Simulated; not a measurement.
# CdGa2Se4 (I-4): relaxations under a series of pressures, by script

A script is to give relaxations under a series of pressures; the system is CdGa2Se4 (I-4).

All numbers are computed with an electronic-structure code through its Python package. Level of theory: DFT LDA, plane waves, PAW.

## (1) The structure

Symmetry: I-4, No. 82, tetragonal system. The conventional cell has a = 5.743 Å, b = 5.743 Å, c = 10.730 Å, α = 90.00°, β = 90.00°, γ = 90.00°. Cd (site symmetry -4) has 4 Se at 2.50 Å as nearest neighbours. Ga (site symmetry -4) has 4 Se at 2.37 Å as nearest neighbours. Ga (site symmetry -4) has 4 Se at 2.43 Å as nearest neighbours. Se (site symmetry 1) is surrounded by 2 Ga at 2.37 to 2.43 Å and 1 Cd at 2.50 Å.

The script holds or builds the structure itself.

## (2) The script

run_compress.py

```python
"""Cell of CdGa2Se4 under pressure."""

import dft
import numpy as np
import pandas as pd

def edges_and_angles(cell):
    cell = np.asarray(cell)
    a, b, c = np.linalg.norm(cell, axis=1)
    cosines = cell[1] @ cell[2] / (b * c), cell[0] @ cell[2] / (a * c), cell[0] @ cell[1] / (a * b)
    return (a, b, c, *np.degrees(np.arccos(cosines)))


def main() -> None:
    lattice = dft.Lattice.of(
        (-2.8715, 2.8715, 5.365),
        (2.8715, -2.8715, 5.365),
        (2.8715, 2.8715, -5.365),
    )
    sites = [
        ("Cd", (0.0, 0.0, 0.0)),
        ("Ga", (0.75, 0.25, 0.5)),
        ("Ga", (0.5, 0.5, 0.0)),
        ("Se", (0.39, 0.38, 0.51)),
        ("Se", (0.62, 0.13, 0.01)),
        ("Se", (0.87, 0.88, 0.49)),
        ("Se", (0.12, 0.61, 0.99)),
    ]
    xtal = dft.Crystal(lattice=lattice)
    for symbol, position in sites:
        xtal = xtal.atom(symbol, position)

    calculation = (
        xtal.calculation()
        .functional("LDA")
        .kpoints(5)
        .occupations(dft.OccupationsMethod.FIXED)
    )

    # H = F + PV, with 1 GPa A^3 = 1/160.21766 eV
    rows = []
    for pressure in [-2, 0, 2, 5, 10]:
        result = calculation.relax(cell=True, pressure=pressure, max_steps=40).run()
        cell = result.lattice.cell_ang
        n_atoms = len(result.lattice.sites)
        volume = abs(np.linalg.det(cell)) / n_atoms
        enthalpy = result.report["free_energy_ev"] / n_atoms + pressure * volume / 160.21766
        rows.append((pressure, volume, enthalpy, *edges_and_angles(cell)))
        print(f"{pressure} GPa done: {volume:.4f} A^3/atom")

    table = pd.DataFrame(rows, columns=["P_GPa", "V_A3_atom", "H_eV_atom", "a", "b", "c", "alpha", "beta", "gamma"])
    print(table.round(4).to_string(index=False))
    p, v = np.array([row[0] for row in rows], float), np.array([row[1] for row in rows])
    print("mean bulk modulus between rows (GPa):", np.round(-np.diff(p) / np.diff(np.log(v)), 1))


if __name__ == "__main__":
    main()
```

## (3) The input behind the calls

The engine receives this input (first run):

```yaml
crystal:
  lattice:
    - [-2.8715, 2.8715, 5.365]
    - [2.8715, -2.8715, 5.365]
    - [2.8715, 2.8715, -5.365]
  atoms:
    - { symbol: Cd, position: [0.0, 0.0, 0.0] }
    - { symbol: Ga, position: [0.75, 0.25, 0.5] }
    - { symbol: Ga, position: [0.5, 0.5, 0.0] }
    - { symbol: Se, position: [0.39, 0.38, 0.51] }
    - { symbol: Se, position: [0.62, 0.13, 0.01] }
    - { symbol: Se, position: [0.87, 0.88, 0.49] }
    - { symbol: Se, position: [0.12, 0.61, 0.99] }
kpoints:
  mp_grid:
    grid: [5, 5, 5]
hamiltonian:
  xc: lda
scf:
  occupations:
    method: fixed
relax:
  max_steps: 40
  cell:
    p_target: -2.0
```

## (4) Running it

Run with:

```sh
$ python run_compress.py
```

The log of the run:

```text
DeckWarning: basis.ecutwfc = 420 eV, auto-derived from the records' recommended cutoffs: set by Cd (normal level)
-2 GPa done: 25.6748 A^3/atom
0 GPa done: 24.2772 A^3/atom
2 GPa done: 23.2469 A^3/atom
5 GPa done: 22.0871 A^3/atom
10 GPa done: 20.7144 A^3/atom
 P_GPa  V_A3_atom  H_eV_atom      a      b      c    alpha     beta   gamma
    -2    25.6748 -5295.8718 6.7766 6.7766 6.7766 129.6928 129.6928 73.8984
     0    24.2772 -5295.5606 6.6659 6.6659 6.6659 129.9372 129.9372 73.5071
     2    23.2469 -5295.2644 6.5848 6.5848 6.5848 130.1834 130.1834 73.1137
     5    22.0871 -5294.8406 6.4929 6.4929 6.4929 130.5107 130.5107 72.5916
    10    20.7144 -5294.1741 6.3831 6.3831 6.3831 130.9770 130.9770 71.8496
mean bulk modulus between rows (GPa): [35.7 46.1 58.6 77.9]
```

(Warnings from the package without file and line.)

It took 17 min on 1 thread of Intel Xeon at 2.50GHz (Skylake/Cascade Lake), shared host; peak memory 0.65 GiB.

Lines on the test bed's own set-up are left out of the output.

## (5) What each run gave

From the records of these 5 runs:

| run | pressure asked (GPa) | energy from run 2 (meV/atom) | final volume (Å³/atom) | pressure (GPa) | gap on the mesh (eV) | SCF cycles in all | CPU time (s) |
| --- | --- | --- | --- | --- | --- | --- | --- |
| 1 | -2 | 9.37 | 25.67 | -2.02 | 1.26 | 33 | 140 |
| 2 | 0 | 0.00 | 24.28 | 0.00 | 1.33 | 37 | 170 |
| 3 | 2 | 6.07 | 23.25 | 1.99 | 1.36 | 46 | 200 |
| 4 | 5 | 30.80 | 22.09 | 5.00 | 1.37 | 51 | 240 |
| 5 | 10 | 93.70 | 20.71 | 9.99 | 1.32 | 52 | 250 |

## (6) Path of the relaxation of run 1

Relaxation path:

| step | energy from step 1 (eV/cell) | largest force component (eV/Å) | pressure (GPa) | volume (Å³) |
| --- | --- | --- | --- | --- |
| 1 | 0.0000 | 0.9879 | 1.57 | 176.95 |
| 2 | -0.3116 | 0.2041 | -2.13 | 179.63 |
| 3 | -0.3125 | 0.0380 | -2.12 | 180.34 |
| 4 | -0.3211 | 0.0051 | -2.02 | 179.72 |
| 5 | -0.3216 | 0.0051 | -2.02 | 179.72 |

Step 1 is the start. Step 5 repeats the geometry before it on a plane-wave basis chosen anew for that cell, so its energy need not be comparable with the rows above.

Lengths and angles in the start's conventional setting:

«Before» is this run's own start.

|  | before | after | change |
| --- | --- | --- | --- |
| a (Å) | 5.743 | 5.761 | +0.3 % |
| b (Å) | 5.743 | 5.761 | +0.3 % |
| c (Å) | 10.730 | 10.831 | +0.9 % |
| volume (Å³/atom) | 25.28 | 25.67 | +1.6 % |
| shortest distance (Å) | 2.370 | 2.420 | +2.1 % |
| space group (0.01 Å) | I-4 | I-4 | same |

The run keeps the 4 symmetry operations of the start, so it could not have lowered the symmetry.

Under a set pressure the enthalpy E + pV is minimised, so E itself may rise.

## (7) How the relaxation of run 5 went

Relaxation path:

```csv
step,energy from step 1 (eV/cell),largest force component (eV/Å),pressure (GPa),volume (Å³)
1,0.0000,0.9879,1.57,176.95
2,-0.0937,0.5507,6.95,155.85
3,0.6673,0.2893,13.29,139.81
4,0.2155,0.0850,9.54,145.87
5,0.2529,0.0221,9.92,145.21
6,0.2699,0.0139,10.09,144.90
7,0.2634,0.0009,10.01,145.00
8,0.2687,0.0009,9.99,145.00
```

Step 1 is the start. Step 8 repeats the geometry before it on a plane-wave basis chosen anew for that cell, so its energy need not be comparable with the rows above.

Lengths and angles in the start's conventional setting:

«Before» is this run's own start.

|  | before | after | change |
| --- | --- | --- | --- |
| a (Å) | 5.743 | 5.296 | -7.8 % |
| b (Å) | 5.743 | 5.296 | -7.8 % |
| c (Å) | 10.730 | 10.338 | -3.7 % |
| volume (Å³/atom) | 25.28 | 20.71 | -18.1 % |
| shortest distance (Å) | 2.370 | 2.332 | -1.6 % |
| space group (0.01 Å) | I-4 | I-4 | same |

The run keeps the 4 symmetry operations of the start, so it could not have lowered the symmetry.

Under a set pressure the enthalpy E + pV is minimised, so E itself may rise.

## (8) Outcome

| quantity | value |
| --- | --- |
| bulk modulus between neighbouring pressures | 35.7 to 77.9 GPa |
| runs compared | 5 |
| range of energy | 93.70 meV/atom |

**Reading.** The crystal stiffens as it is compressed. The volume falls from 25.67 Å³ an atom at -2 GPa to 20.71 at 10 GPa, by 19.3 %. Between -2 and 0 GPa, -V dP/dV is about 36 GPa, a mean over that step. In run 1, over 3 moves the cell grew by 1.6 % in volume under the -2 GPa asked, and the space group stayed I-4. In run 5, the volume shrank by 18.1 % over 6 moves under the 10 GPa asked, and the space group stayed I-4. Notes:
- At a fixed pressure a relaxation lowers the enthalpy F + PV, while F alone can rise.
- Edges and angles that the script prints are those of the cell as typed, here a primitive one.
- Symmetry holds the cell in this phase, so another phase that may be stable under pressure is not reached.
